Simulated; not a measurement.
Computed with DFT PBE, scalar-relativistic, plane waves, PAW. All cells share a 420 eV cutoff and Γ-centred k meshes spaced at most about 0.3 Å⁻¹ (about 0.25 or finer for metals, 2π included). No spin polarisation.

Temperature and zero-point effects are left out.

Compare these two cells of NbWS5, each relaxed at this level.

A. Space group Pmn2_1 (No. 31), orthorhombic, a = 3.280 Å, b = 17.643 Å, c = 5.321 Å. Around Nb lie 6 S at 2.51–2.53 Å, 2 S at 2.78–2.79 Å and 2 Nb at 3.28 Å; W is surrounded by 6 S at 2.39–2.43 Å; S on its first site is surrounded by 3 W at 2.39–2.43 Å; around S on its second site lie 3 W at 2.39–2.43 Å; S on its third site is surrounded by 1 S at 2.07 Å and 2 Nb at 2.53 Å; 2 more sites not described.

B. Space group Pm (No. 6), monoclinic, a = 5.998 Å, b = 3.208 Å, c = 17.178 Å, β = 99.9°. Nb on its first site has 6 S at 2.47–2.51 Å; Nb on its second site has 6 S at 2.47–2.51 Å; around W on its first site lie 7 S at 2.39–2.57 Å; W on its second site has 7 S at 2.39–2.57 Å; around S on its first site lie 3 Nb at 2.47–2.51 Å; 9 more sites not described.

**Question.** Which would you expect to be lower, and how large is the difference?

**Answer.** A is lower, by 138 meV/atom. A has space group Pmn2_1 (No. 31), 22.0 Å³/atom and no gap on its mesh; B has space group Pm (No. 6), 23.3 Å³/atom and no gap. Counting S atoms around Nb and W (those within 1.25 times the shortest such distance or 1.15 times the sum of covalent radii, 1.27 where that leaves under three; a plus sign parts nearer from farther groups), A has Nb 6+2, W 6 and B has Nb 6, W 7. A holds S–S pairs (shortest 2.07 Å); in B the shortest S–S distance is 2.87 Å. Both come from invented guesses.

Weakly bound directions are ill-defined at this level, which has no dispersion term (Pmn2_1, Pm), and this can change margins and order among such cells. These runs have no spin–orbit coupling, which can matter for W. Cells relaxed within their symmetry can be saddle points.
